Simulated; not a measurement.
# Course of a relaxation: GeCl2

The guess for GeCl2 was made by a generator: sheets of the NiO2 type stacked in turn (P6_3/mmc, No. 194) (elements of the layers in order: GeCl2 (NiO2 type), GeCl2 (NiO2 type)). A sheet's type names the database crystal that the layer was cut from.

```cif
data_structure
_symmetry_space_group_name_H-M 'P 1'
_symmetry_Int_Tables_number 1
_cell_length_a 3.6105
_cell_length_b 3.6105
_cell_length_c 11.3966
_cell_angle_alpha 90.000
_cell_angle_beta 90.000
_cell_angle_gamma 120.000
_cell_volume 128.66
loop_
_atom_site_label
_atom_site_type_symbol
_atom_site_fract_x
_atom_site_fract_y
_atom_site_fract_z
_atom_site_occupancy
Ge1 Ge 0.00000 0.00000 0.00000 1
Ge2 Ge 0.00000 0.00000 0.50000 1
Cl1 Cl 0.66667 0.33333 0.11970 1
Cl2 Cl 0.33333 0.66667 0.88030 1
Cl3 Cl 0.66667 0.33333 0.38030 1
Cl4 Cl 0.33333 0.66667 0.61970 1
```

Computed with an electronic-structure code, DFT PBE+D3(BJ), scalar-relativistic, plane waves, PAW. Cutoff 420 eV, Gaussian smearing, Γ-centred meshes. Cell and atoms relax first on a coarse mesh and then on a converged one. In between, the cell is made exact in the group found at 0.06 Å. The steps can't lower the symmetry of their start. No spin polarisation.

Steps on the 6×6×2 mesh (6 atoms, 8 steps). The free energy counts from the last step; the plane-wave basis is renewed at times, which shifts energy and pressure.

```
step  ΔF (meV/atom)  V (Å³/atom)  P (GPa)  largest force component (eV/Å)
   1          236.5        21.44    15.14                           1.230
   2           59.7        24.06     5.54                           0.241
   3           13.6        26.31     2.06                           0.169
   4            5.5        27.51     0.16                           0.065
   5            4.4        28.00     0.00                           0.006
   6            0.9        28.00     0.26                           0.006
   7            0.0        28.45     0.09                           0.006
   8            0.0        28.45     0.08                           0.006
```

The relaxed structure, after a last relaxation on the converged mesh:

```xyz
6
Lattice="3.8820 0.0000 0.0000 -1.9410 3.3619 0.0000 0.0000 0.0000 13.2114" Properties=species:S:1:pos:R:3 pbc="T T T"
Ge    0.0000    0.0000    0.0000
Ge    0.0000    0.0000    6.6057
Cl    1.9410    1.1206    1.4913
Cl    0.0000    2.2413   11.7201
Cl    1.9410    1.1206    5.1144
Cl    0.0000    2.2413    8.0970
```

The symmetry stays P6_3/mmc (No. 194). The volume per atom grows by 34.0 %, from 21.4 to 28.7 Å³. The shortest distance goes from 2.49 Å (Ge–Cl) to 2.69 Å (Ge–Cl). The energy falls by about 0.24 eV/atom (the start's value is from the coarse mesh). Around Ge lie 6 Cl at 2.69 Å; Cl has 3 Ge at 2.69 Å.

```
Volume per atom                          : 28.7 Å³
Density                                  : 2.8 g/cm³
Energy over the elements                 : −0.875 eV/atom
Gap on the 9×9×2 mesh of the 6-atom cell : 2.56 eV
```

The zero of energy is the elements' standard structures at the same level (Cl₂ as a molecule); no fitted shifts are applied.

The last run used Gaussian smearing of 0.02 eV. Kohn–Sham gaps at this level usually fall short of measured ones. Symmetry constrained the relaxation, so the result can be a saddle point. In all, the 3 runs took 62 s on 1 thread of Arm Neoverse V2, on a shared host.
